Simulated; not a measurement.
# Notes on Ge

```
CELL_PARAMETERS angstrom
4.45178 -0.04910 -0.08079
-0.04910 4.37571 -0.11854
-0.07747 -0.11367 4.18619
ATOMIC_POSITIONS crystal
Ge 0.00943 0.54985 0.47357
Ge 0.51321 0.03488 0.49748
Ge 0.98949 0.97263 0.97836
Ge 0.48691 0.54270 0.02111
```

Single point with r2SCAN, no spin polarisation. Cutoff 500 eV, PAW datasets, 4×4×4 (shifted by 0.5, 0.5, 0 steps) k mesh, fermi-dirac filling (width 0.0439 eV).

**Question.** Metal or insulator?

**Answer.** It is a metal, with about 0.66 states/eV a cell as the mean within 0.25 eV of the Fermi level, mostly Ge p (85 %) and Ge s (12 %).

**Question.** Is the cell too large or too small?

**Answer.** The pressure is -2.8 GPa (compression positive), so with the atoms held at these fractions the cell would first shrink. The principal stresses -4.7, -3.6, -0.2 GPa differ, so its shape would change too.

**Question.** Where is the largest force?

**Answer.** The largest is on Ge2: 0.35 eV/Å, components (0.18, 0.28, 0.11). It makes 145° with the line to a nearest neighbour, Ge4 at 2.85 Å, pointing away from it.

**Question.** Describe some of the short contacts.

**Answer.** Ge–Ge at 2.74 Å: least valence density 0.29 e/Å³ and ELF 0.53 there. These are pseudo-fields; inside the PAW spheres they differ from the all-electron ones.

Origin: a known structure type with other elements, at an estimated volume, so it need not be a known compound. Caveats: the k mesh is coarse if the cell is a metal.

The run behind this (4 atoms in its input) took 32 s of wall time on one thread (processor not recorded). The program was a development build.
